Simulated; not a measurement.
Level of theory: DFT PBE, scalar-relativistic, plane waves, PAW. Settings: cutoff 420 eV, Γ-centred meshes spaced at most about 0.3 Å⁻¹, and about 0.25 Å⁻¹ or finer for metals (2π included), Gaussian smearing. No spin polarisation.

All energies are static (0 K, no zero-point motion).

Question: Order these relaxed structures of Be3ZnTe4 by energy, lowest first, with the energy over the lowest of them.
A.

```
CELL_PARAMETERS angstrom
8.16496 0.00000 0.00000
0.00000 7.06181 0.00000
0.00000 0.00000 6.72908
ATOMIC_POSITIONS crystal
Be 0.75076 0.66416 0.50000
Be 0.24924 0.66416 0.50000
Be 0.00000 0.17336 0.50034
Be 0.25076 0.33584 0.00000
Be 0.74924 0.33584 0.00000
Be 0.50000 0.82664 0.00034
Zn 0.50000 0.16445 0.50269
Zn 0.00000 0.83555 0.00269
Te 0.73704 0.65859 0.86661
Te 0.26296 0.65859 0.86661
Te 0.00000 0.83881 0.39705
Te 0.50000 0.81171 0.36670
Te 0.23704 0.34141 0.36661
Te 0.76296 0.34141 0.36661
Te 0.50000 0.16119 0.89705
Te 0.00000 0.18829 0.86670
```

B.

```
CELL_PARAMETERS angstrom
3.88018 0.00000 0.00000
0.00000 3.88018 0.00000
0.00000 0.00000 10.94695
ATOMIC_POSITIONS crystal
Be 0.00000 0.00000 0.75568
Be 0.00000 0.00000 0.24432
Be 0.50000 0.50000 0.00000
Zn 0.50000 0.50000 0.50000
Te 0.00000 0.00000 0.50000
Te 0.50000 0.50000 0.23306
Te 0.00000 0.00000 0.00000
Te 0.50000 0.50000 0.76694
```

Answer: A (0 meV/atom), B (466 meV/atom). Forms: A Pmn2_1; B P4/mmm. Counting Te atoms around Be and Zn (those within 1.25 times the shortest such distance or 1.15 times the sum of covalent radii): A has Be 4, Zn 4; B has Be 6, Zn 6. Both come from invented guesses.

Spin–orbit coupling, which can matter for Te, is left out. Cells relaxed within their symmetry can be saddle points. Some structure types and database cells were kept out of the candidates from the start, so a known form may be missing.
